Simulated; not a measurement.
All numbers below come from DFT PBE, scalar-relativistic, plane waves, PAW. All cells share a 420 eV cutoff and Γ-centred k meshes spaced at most about 0.3 Å⁻¹ (about 0.25 or finer for metals, 2π included). No spin polarisation.

Each guess is relaxed in cell and atoms at zero pressure, on a coarse mesh first where it starts far from rest and then on a converged one. The steps can't lower the symmetry of the start, but it can rise. Energies are static (0 K, no zero-point motion).

Two unrelaxed guesses for SnPdS₄:

A.

```xyz
6
Lattice="3.9852 0.0000 0.0000 -1.9926 3.4513 0.0000 0.0000 0.0000 8.2582" Properties=species:S:1:pos:R:3 pbc="T T T"
Sn    0.0000    0.0000    0.0000
Pd    0.0000    0.0000    4.1291
S     0.0000    2.3009    6.0837
S     0.0000    2.3009    2.1745
S     1.9926    1.1504    6.0837
S     1.9926    1.1504    2.1745
```

B.

```xyz
6
Lattice="5.1317 0.0000 0.0000 -2.5659 4.4442 0.0000 0.0000 0.0000 6.2978" Properties=species:S:1:pos:R:3 pbc="T T T"
Sn    0.0000    2.9628    0.0000
Pd    0.0000    2.9628    3.1489
S     1.6023    2.0377    0.0000
S     2.5659    0.3688    0.0000
S     3.5294    2.0377    0.0000
S     2.5659    1.4814    3.1489
```

Task: Where do they end, and which end is lower?

Result: A ends lower, by 0.40 eV/atom. A: P6/mmm at 18.9 Å³/atom → P6/mmm at 18.7 Å³/atom; B: P-6m2 at 23.9 Å³/atom → P-6m2 at 35.0 Å³/atom. Counting S atoms around Pd and Sn (those within 1.25 times the shortest such distance or 1.15 times the sum of covalent radii; a plus sign parts nearer from farther groups; the shortest distance is added where it is long for a bond), the end of A has Sn 12 from 3.1 Å, Pd 12 from 2.9 Å and the end of B has Sn 3, Pd 6+3 from 3.5 Å. End of A. Conventional cell: a = 4.358 Å, c = 6.814 Å. Sn is surrounded by 12 S at 3.14 Å and 2 Pd at 3.41 Å; Pd is surrounded by 12 S at 2.94 Å and 2 Sn at 3.41 Å; S is surrounded by 3 S at 2.52 Å, 3 Pd at 2.94 Å, 1 S at 3.05 Å and 3 Sn at 3.14 Å. End of B. Conventional cell: a = 7.015 Å, c = 4.926 Å. Around Sn lie 3 S at 2.45 Å and 2 Pd at 2.46 Å; Pd has 2 Sn at 2.46 Å; S on a site of symmetry mm2 is surrounded by 1 Sn at 2.45 Å, 2 S at 2.76 Å and 2 S at 2.93 Å; 1 more site not described.

Ends held by symmetry can be saddle points. Neither end is the lowest form computed: that has Sn and Pd ordered on rutile sites, space group Cmmm (No. 65) and lies 0.54 eV/atom below the better end. Even the lowest of the cells shown lies +0.52 eV/atom against the elements. Some structure types and database cells were kept out of the candidates from the start, so a known form may be missing.
